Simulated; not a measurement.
The computed numbers are results of PBE, scalar-relativistic (no spin polarisation) in a plane-wave PAW code at 420 eV, Γ-centred 8×8×8 mesh, 0.05 eV Gaussian smearing; PAW files: the program's generated set soft_2.

A crystal of composition SrX3, relaxed at this level of theory, gives this pattern between 10° and 80°.

Cu Kα1 powder pattern (kinematic, no thermal factors).
| 2θ (°) | relative intensity |
| --- | --- |
| 17.53 | 7 |
| 24.89 | 7 |
| 30.61 | 100 |
| 35.49 | 51 |
| 39.85 | 4 |
| 43.84 | 3 |
| 51.07 | 37 |
| 54.41 | 2 |
| 57.62 | 2 |
| 60.72 | 44 |
| 63.73 | 13 |
| 69.53 | 2 |
| 75.12 | 6 |
| 77.86 | 1 |

Problem. Which lattice and cell does the pattern come from?

Solution. Cubic, space group Pm-3m (No. 221), a = 5.055 Å, b = 5.055 Å, c = 5.055 Å, α = 90.00°, β = 90.00°, γ = 90.00°. The line positions fix the lattice at most, not the space group, and lines under 1 % of the strongest aren't listed; this is the group of the computed cell.

The calculation on SrX3, where X is one element, gave:

| Property | Result |
| --- | --- |
| Band gap | zero (metallic) |
| Density of states at the Fermi level | about 0.1 states/(eV·atom) |
| Bader charges | Sr 1.23; X -0.41 e |
| Formation energy from the elements (0 K, uncorrected) | -0.35 eV/atom |
| Bulk modulus (Birch–Murnaghan) | 35 GPa |

Sites: Sr on 1a, X on 3c.

Problem. Which element is X?
A. Pb
B. Hg
C. Bi
D. Tl

Solution. A. X is Pb, so the compound is SrPb3.

This is a trial structure; measured cells of the compound in the Crystallography Open Database are in space group P4/mmm.

Spin–orbit coupling, which matters for such heavy elements, is left out.

Timing: 8 of the runs behind this (PBE single point; inputs of 4 atoms) took 2 to 16 s of wall time each (median 2.1 s), on 2 threads of Intel Xeon 6975P-C (Granite Rapids). Launch command: `dft run input.yaml --threads 2 --pin off --max-ram 2662MiB --backend cpu --events-out ev --progress --plain --runs-dir out`. The hosts were shared, so the times are rough. The program was a development build.
